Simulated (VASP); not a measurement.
# ZrH (P-3m1) in VASP: further runs

The runs below take ZrH through relaxation of cell and atoms, single point, with PBE, r2SCAN.

Everything below comes from runs of VASP 6.6.1. Logs are shortened: lines on timing, memory, paths and dates and some standing lists are left out, and cuts for length are marked.

## 1. The structure

It takes space group P-3m1 (No. 164, trigonal). The conventional cell has a = 3.246 Å, b = 3.246 Å, c = 5.679 Å, α = 90.00°, β = 90.00°, γ = 120.00°. Around Zr (site symmetry 3m) lie 4 H at 2.09 to 2.12 Å. H (site symmetry 3m) is surrounded by 4 Zr at 2.09 to 2.12 Å and 3 H at 2.22 Å.

The cell was built by a generator and needn't be a form met in nature.

## 2. Relaxation of cell and atoms, PBE

INCAR reads:

```
SYSTEM = ZrH
PREC = Accurate
ENCUT = 520
EDIFF = 1E-6
ISMEAR = 0
SIGMA = 0.1
LREAL = .False.
LASPH = .True.
NELM = 120
ALGO = Normal
ISIF = 3
LWAVE = .False.
LCHARG = .False.
GGA = PE
IBRION = 2
NSW = 90
EDIFFG = -0.01
```

KPOINTS reads:

```
regular mesh
0
Gamma
  12 12 6
  0 0 0
```

POSCAR reads:

```
ZrH
1.0
    3.2459487100      0.0000000000      0.0000000000
   -1.6229743500      2.8110740400      0.0000000000
    0.0000000000      0.0000000000      5.6790000000
Zr H
2 2
Direct
    0.6666666700      0.3333333300      0.7682690600
    0.3333333300      0.6666666700      0.2317309400
    0.6666666700      0.3333333300      0.3953160800
    0.3333333300      0.6666666700      0.6046839200
```

Potentials or basis: VASP PAW PBE potentials, release 64 (Zr_sv, H).

The run is started by

```sh
cat potpaw_PBE.64/Zr_sv/POTCAR potpaw_PBE.64/H/POTCAR > POTCAR
mpirun -np 1 vasp_std > vasp.out
```

OUTCAR:

```text
SYSTEM = ZrH
   PREC = Accurate
   ENCUT = 520
   EDIFF = 1E-6
   ISMEAR = 0
   LREAL = .False.
   LASPH = .True.
   NELM = 120
   ISIF = 3
   GGA = PE
   IBRION = 2
   NSW = 90
   EDIFFG = -0.01

 ion  position               nearest neighbor table
   1  0.667  0.333  0.768-   4 2.09   4 2.09   4 2.09   3 2.12   2 3.23   2 3.23   2 3.23   2 3.58
                             2 3.58   2 3.58
   2  0.333  0.667  0.232-   3 2.09   3 2.09   3 2.09   4 2.12   1 3.23   1 3.23   1 3.23   1 3.58
                             1 3.58   1 3.58
   3  0.667  0.333  0.395-   2 2.09   2 2.09   2 2.09   1 2.12
   4  0.333  0.667  0.605-   1 2.09   1 2.09   1 2.09   2 2.12

  LATTYP: Found a hexagonal cell.
 ALAT       =     3.2459487100
 C/A-ratio  =     1.7495655377

  Lattice vectors:

 A1 = (   3.2459487100,   0.0000000000,   0.0000000000)
 A2 = (  -1.6229743500,   2.8110740400,   0.0000000000)
 A3 = (   0.0000000000,   0.0000000000,   5.6790000000)

Analysis of symmetry for initial positions (statically):
=====================================================================
 Subroutine PRICEL returns:
 Original cell was already a primitive cell.

 Routine SETGRP: Setting up the symmetry group for a
 hexagonal supercell.

 Subroutine GETGRP returns: Found 12 space group operations
 (whereof 12 operations were pure point group operations)
 out of a pool of 24 trial point group operations.

The static configuration has the point symmetry D_3d.

Analysis of symmetry for dynamics (positions and initial velocities):
=====================================================================
 Subroutine PRICEL returns:
 Original cell was already a primitive cell.

 Routine SETGRP: Setting up the symmetry group for a
 hexagonal supercell.

 Subroutine GETGRP returns: Found 12 space group operations
 (whereof 12 operations were pure point group operations)
 out of a pool of 24 trial point group operations.

The dynamic configuration has the point symmetry D_3d.

 Subroutine INISYM returns: Found 12 space group operations
 (whereof 12 operations are pure point group operations),
 and found     1 'primitive' translations

----------------------------------------------------------------------------------------

                                     Primitive cell

  volume of cell :      51.8186

  direct lattice vectors                    reciprocal lattice vectors
     3.245948710  0.000000000  0.000000000     0.308076340  0.177867958  0.000000000
    -1.622974350  2.811074040  0.000000000     0.000000000  0.355735917  0.000000000
     0.000000000  0.000000000  5.679000000     0.000000000  0.000000000  0.176087339

  length of vectors
     3.245948710  3.245948706  5.679000000     0.355735916  0.355735917  0.176087339

  position of ions in fractional coordinates (direct lattice)
     0.666666670  0.333333330  0.768269060
     0.333333330  0.666666670  0.231730940
     0.666666670  0.333333330  0.395316080
     0.333333330  0.666666670  0.604683920

  ion indices of the primitive-cell ions
   primitive index   ion index
                 1           1
                 2           2
                 3           3
                 4           4

----------------------------------------------------------------------------------------

 KPOINTS: regular mesh

Automatic generation of k-mesh.
 Grid dimensions read from file:
 generate k-points for:   12   12    6

 Generating k-lattice:

  Cartesian coordinates                     Fractional coordinates (reciprocal lattice)
     0.025673028  0.014822330  0.000000000     0.083333333  0.000000000  0.000000000
     0.000000000  0.029644660  0.000000000     0.000000000  0.083333333  0.000000000
     0.000000000  0.000000000  0.029347890     0.000000000  0.000000000  0.166666667

  Length of vectors
     0.029644660  0.029644660  0.029347890

  Shift w.r.t. Gamma in fractional coordinates (k-lattice)
     0.000000000  0.000000000  0.000000000

 Subroutine IBZKPT returns following result:
 ===========================================

 Found    100 irreducible k-points:

 Following reciprocal coordinates:
            Coordinates               Weight
  0.000000  0.000000  0.000000      1.000000
  0.083333  0.000000  0.000000      6.000000
  0.166667  0.000000  0.000000      6.000000
  0.250000  0.000000  0.000000      6.000000
  0.333333  0.000000  0.000000      6.000000
  0.416667  0.000000  0.000000      6.000000
[... 16 lines left out ...]
  0.166667  0.000000  0.166667      6.000000
  0.000000  0.166667  0.166667      6.000000
 [... further k-points ...]
   k-points           NKPTS =    100   k-points in BZ     NKDIM =    100   number of bands    NBANDS=     17
   number of dos      NEDOS =    301   number of ions     NIONS =      4
   total plane-waves  NPLWV =  24192
   dimension x,y,z NGX =    24 NGY =   24 NGZ =   42
   dimension x,y,z NGXF=    48 NGYF=   48 NGZF=   84
   ions per type =               2   2
   NGX,Y,Z   is equivalent  to a cutoff of  12.29, 12.29, 12.29 a.u.
   NGXF,Y,Z  is equivalent  to a cutoff of  24.58, 24.58, 24.59 a.u.
 SYSTEM =  ZrH
   PREC   = accura    normal or accurate (medium, high low for compatibility)
   ISTART =      0    job   : 0-new  1-cont  2-samecut
   ICHARG =      2    charge: 1-file 2-atom 10-const
   ISPIN  =      1    spin polarized calculation?
   LNONCOLLINEAR =      F non collinear calculations
   LSORBIT =      F    spin-orbit coupling
   LASPH  =      T    aspherical Exc in radial PAW
   ENCUT  =  520.0 eV  38.22 Ry    6.18 a.u.   6.04  6.04 10.56*2*pi/ulx,y,z
   NELM   =    120;   NELMIN=  2; NELMDL= -5     # of ELM steps
   EDIFF  = 0.1E-05   stopping-criterion for ELM
   LREAL  =      F    real-space projection
   EDIFFG = -.1E-01   stopping-criterion for IOM
   NSW    =     90    number of steps for IOM
   IBRION =      2    ionic relax: 0-MD 1-quasi-New 2-CG
   NFREE  =      1    steps in history (QN), initial steepest desc. (CG)
   ISIF   =      3    stress and relaxation
   ISYM   =      2    0-nonsym 1-usesym 2-fastsym
   POTIM  = 0.5000    time-step for ionic-motion
   TEBEG  =    0.0;   TEEND  =   0.0 temperature during run
   PSTRESS=    0.0 pullay stress
   NELECT =      26.0000    total number of electrons
   NUPDOWN=      -1.0000    fix difference up-down
   EMIN   =  10.00;   EMAX   =-10.00  energy-range for DOS
   EFERMI =   0.00;   METHOD = LEGACY
   ISMEAR =     0;   SIGMA  =   0.10  broadening in eV -4-tet -1-fermi 0-gaus
   EFERMI_NEDOS =   21; number of points for ismear=-14 and -15
   IALGO  =     38    algorithm
   IMIX   =      4    mixing-type and parameters
     AMIX     =   0.40;   BMIX     =  1.00
     AMIX_MAG =   1.60;   BMIX_MAG =  1.00
  volume/ion in A,a.u.               =      12.95        87.42
  Fermi-wavevector in a.u.,A,eV,Ry     =   1.300880  2.458307 23.024998  1.692290
  Thomas-Fermi vector in A             =   2.432050
   LORBIT       =      0    0 simple, 1 ext, 2 COOP (PROOUT), +10 PAW based schemes
   GGA     = PE    functional components
   LHFCALC =     F    Hartree Fock is set to
   AEXX    =    0.0000 exact exchange contribution
   IVDW    =     0    specifies the selected vdW correction
   LEPSILON=     F    determine dielectric tensor
   LRPA    =     F    only Hartree local field effects (RPA)
 conjugate gradient relaxation of ions
 non-spin polarized calculation
 Gauss-broadening in eV      SIGMA  =   0.10
  energy-cutoff  :      520.00
  volume of cell :       51.82
 maximum number of plane-waves:      1416
   NGX = 13   NGY = 13   NGZ = 21

--------------------------------------- Ionic step        1  -------------------------------------------

 number of electron      26.0000000 magnetization

 Free energy of the ion-electron system (eV)
  ---------------------------------------------------
  ext. energy  EPLUGINS =         0.00000000
  ---------------------------------------------------
  free energy    TOTEN  =       -25.19169360 eV

  energy without entropy =      -25.18174695  energy(sigma->0) =      -25.18672028

------------------------ aborting loop because EDIFF is reached ----------------------------------------

  FORCE on cell =-STRESS in cart. coord.  units (eV):
  Direction    XX          YY          ZZ          XY          YZ          ZX
  --------------------------------------------------------------------------------------
  -------------------------------------------------------------------------------------
  Total        0.2218157      0.2218157      0.0461547      0.0000000      0.0000000      0.0000000
  in kB        6.8583081      6.8583081      1.4270540      0.0000000      0.0000000      0.0000000
  external PRESSURE =       5.0478901 kB  Pullay stress =       0.0000000 kB

 VOLUME and BASIS-vectors are now :
 -----------------------------------------------------------------------------
  energy-cutoff  :      520.00
  volume of cell :       51.82
      direct lattice vectors                 reciprocal lattice vectors
     3.245948710  0.000000000  0.000000000     0.308076340  0.177867958  0.000000000
    -1.622974350  2.811074040  0.000000000     0.000000000  0.355735917  0.000000000
     0.000000000  0.000000000  5.679000000     0.000000000  0.000000000  0.176087339
[... 191 lines left out ...]
 POSITION                                       TOTAL-FORCE (eV/Angst)
 -----------------------------------------------------------------------------------
      1.62743      0.93960      4.35094        -0.000000      0.000000      0.003276
     -0.00000      1.87919      1.32392         0.000000     -0.000000     -0.003276
      1.62743      0.93960      2.24045         0.000000     -0.000000     -0.013212
     -0.00000      1.87919      3.43441        -0.000000      0.000000      0.013212
 -----------------------------------------------------------------------------------
    total drift:                               -0.000000      0.000000     -0.000000

  FREE ENERGIE OF THE ION-ELECTRON SYSTEM (eV)
  ---------------------------------------------------
  free  energy   TOTEN  =       -25.1934432152 eV

  energy  without entropy=      -25.1830362028  energy(sigma->0) =      -25.18823971

--------------------------------------- Ionic step        7  -------------------------------------------

 number of electron      25.9999999 magnetization

 Free energy of the ion-electron system (eV)
  ---------------------------------------------------
  ext. energy  EPLUGINS =         0.00000000
  ---------------------------------------------------
  free energy    TOTEN  =       -25.19347428 eV

  energy without entropy =      -25.18301133  energy(sigma->0) =      -25.18824281

 E-fermi :   8.2301     XC(G=0): -11.0395

 val. band max:        8.2159566128   @ k =   0.2500   0.0833   0.0000
 cond. band min:       8.2343667442   @ k =   0.1667   0.0000   0.5000
 fundamental gap:      0.0184101315
 Fermi energy:         8.2300529008

 k-point     1 :       0.0000    0.0000    0.0000
  band No.  band energies     occupation
      1     -40.6456      2.00000
      2     -40.5645      2.00000
      3     -19.0292      2.00000
      4     -18.3624      2.00000
      5     -18.3353      2.00000
      6     -18.3353      2.00000
[... 9 lines left out ...]
     16       9.4277      0.00000
     17      10.5163      0.00000
[... 441 lines left out ...]
 k-point    24 :       0.0000    0.1667    0.1667
  band No.  band energies     occupation
      1     -40.6173      2.00000
      2     -40.5532      2.00000
      3     -18.9331      2.00000
      4     -18.5161      2.00000
      5     -18.4684      2.00000
      6     -18.3775      2.00000
[... 9 lines left out ...]
     16       9.9261      0.00000
     17      10.0105      0.00000

 [... further k-points ...]

------------------------ aborting loop because EDIFF is reached ----------------------------------------

  FORCE on cell =-STRESS in cart. coord.  units (eV):
  Direction    XX          YY          ZZ          XY          YZ          ZX
  --------------------------------------------------------------------------------------
  -------------------------------------------------------------------------------------
  Total        0.0283212      0.0283212      0.0207070      0.0000000      0.0000000      0.0000000
  in kB        0.8717658      0.8717658      0.6373909      0.0000000      0.0000000      0.0000000
  external PRESSURE =       0.7936408 kB  Pullay stress =       0.0000000 kB

 VOLUME and BASIS-vectors are now :
 -----------------------------------------------------------------------------
  energy-cutoff  :      520.00
  volume of cell :       52.05
      direct lattice vectors                 reciprocal lattice vectors
     3.254977033  0.000000000 -0.000000000     0.307221830  0.177374606 -0.000000000
    -1.627488511  2.818892797 -0.000000000    -0.000000000  0.354749213 -0.000000000
    -0.000000000  0.000000000  5.672778917     0.000000000  0.000000000  0.176280446

 POSITION                                       TOTAL-FORCE (eV/Angst)
 -----------------------------------------------------------------------------------
      1.62749      0.93963      4.35006         0.000000     -0.000000     -0.006232
     -0.00000      1.87926      1.32272        -0.000000      0.000000      0.006232
      1.62749      0.93963      2.23760         0.000000     -0.000000     -0.004587
     -0.00000      1.87926      3.43518        -0.000000      0.000000      0.004587
 -----------------------------------------------------------------------------------
    total drift:                                0.000000     -0.000000     -0.000000

  FREE ENERGIE OF THE ION-ELECTRON SYSTEM (eV)
  ---------------------------------------------------
  free  energy   TOTEN  =       -25.1934742779 eV

  energy  without entropy=      -25.1830113324  energy(sigma->0) =      -25.18824281

 reached required accuracy - stopping structural energy minimisation
```

Wall time 2.5 min (1 thread of Intel Xeon 6975P-C (Granite Rapids), shared host); peak memory 0.22 GiB.

Results:

| Quantity | Value |
| --- | --- |
| Free energy | -25.1935 eV |
| Relaxed volume | 13.01 Å³/atom |
| Relaxed cell | a = 3.255 Å, b = 3.255 Å, c = 5.673 Å, α = 90.00°, β = 90.00°, γ = 120.00° |
| Space group after relaxing (to 0.05 Å) | P-3m1 (No. 164) |
| Energy gained by relaxing | 0.4 meV/atom |
| Ionic steps | 7 |
| Pressure after relaxing | 0.1 GPa |
| Largest force after relaxing | 0.006 eV/Å |
| Band gap on the k mesh | none (metal or under the smearing width) |

Forces on the atoms (eV/Å):
```
Zr   0.000  0.000 -0.006
Zr   0.000  0.000  0.006
H    0.000  0.000 -0.005
H    0.000  0.000  0.005
```

The path:
```
step  energy change (eV)  largest force (eV/Å)  pressure (GPa)  volume (Å³)
   1              0.0000                0.1210            0.50        51.82
   2             -0.0015                0.0428           -0.12        52.13
   3             -0.0015                0.0298           -0.23        52.18
   4             -0.0017                0.0173            0.01        52.08
   5             -0.0017                0.0169           -0.01        52.07
   6             -0.0017                0.0132            0.04        52.07
   7             -0.0018                0.0062            0.08        52.05
```

Final structure:
```
CELL_PARAMETERS angstrom
3.25498 0.00000 0.00000
-1.62749 2.81889 0.00000
0.00000 0.00000 5.67278
ATOMIC_POSITIONS crystal
Zr 0.66667 0.33333 0.76683
Zr 0.33333 0.66667 0.23317
H 0.66667 0.33333 0.39444
H 0.33333 0.66667 0.60556
```

## 3. Relaxation of cell and atoms, PBE

This run uses another cell than the first one, of 13.01 Å³/atom, 1.004 times its volume.

Changes to INCAR since step 2:

```diff
@@ -3,3 +3,3 @@
 ENCUT = 520
-EDIFF = 1E-6
+EDIFF = 1E-7
 ISMEAR = 0
@@ -15,3 +15,4 @@
 IBRION = 2
-NSW = 90
-EDIFFG = -0.01
+NSW = 60
+EDIFFG = -0.005
+POTIM = 0.3
```

KPOINTS is that of step 2.

POSCAR reads:

```
ZrH                                     
1.0
    3.2549770326      0.0000000000     -0.0000000000
   -1.6274885113      2.8188927967     -0.0000000000
   -0.0000000000      0.0000000000      5.6727789172
  Zr              H             
     2     2
Direct
     0.6666666699999979    0.3333333300000021    0.7668305864103068
     0.3333333300000021    0.6666666699999979    0.2331694135896933
     0.6666666699999979    0.3333333300000021    0.3944449330860573
     0.3333333300000021    0.6666666699999979    0.6055550669139426
```

Potentials or basis: VASP PAW PBE potentials, release 64 (Zr_sv, H).

The run is started by

```sh
cat potpaw_PBE.64/Zr_sv/POTCAR potpaw_PBE.64/H/POTCAR > POTCAR
mpirun -np 1 vasp_std > vasp.out
```

It took 62 s on 1 thread of Intel Xeon 6975P-C (Granite Rapids), shared host; peak memory 0.21 GiB.

The run converged. Its results:

| Quantity | Value |
| --- | --- |
| Free energy | -25.1937 eV |
| Relaxed volume | 13.02 Å³/atom |
| Relaxed cell | a = 3.256 Å, b = 3.256 Å, c = 5.674 Å, α = 90.00°, β = 90.00°, γ = 120.00° |
| Space group after relaxing (to 0.05 Å) | P-3m1 (No. 164) |
| Energy gained by relaxing | 0.0 meV/atom |
| Ionic steps | 2 |
| Pressure after relaxing | 0.0 GPa |
| Largest force after relaxing | 0.005 eV/Å |
| Band gap on the k mesh | none (metal or under the smearing width) |

Forces on the atoms (eV/Å):
```
Zr   0.000  0.000 -0.004
Zr   0.000  0.000  0.004
H    0.000  0.000 -0.005
H    0.000  0.000  0.005
```

Final structure:
```
Zr H
1.0
     3.25569    0.00000    0.00000
    -1.62784    2.81951    0.00000
     0.00000    0.00000    5.67372
Zr H
2 2
Direct
  0.66667 0.33333 0.76680
  0.33333 0.66667 0.23320
  0.66667 0.33333 0.39442
  0.33333 0.66667 0.60558
```

Levels at points of the mesh, in eV from the Fermi level:
```tsv
k point	band 10	band 11	band 12	band 13	band 14	band 15	band 16	band 17
(0.00, 0.00, 0.00)	-5.34	-1.61	0.39	0.76	0.76	1.20	1.20	2.28
(0.50, 0.00, 0.00)	-5.32	-2.22	-1.00	-0.92	0.78	0.89	4.31	4.63
(0.00, 0.00, 0.50)	-5.65	-1.53	-1.38	0.68	0.68	0.86	0.86	3.31
(0.50, 0.00, 0.50)	-5.10	-2.74	-1.38	-0.56	1.22	1.96	2.19	3.74
```

(Part 1 of 2 ends here.)
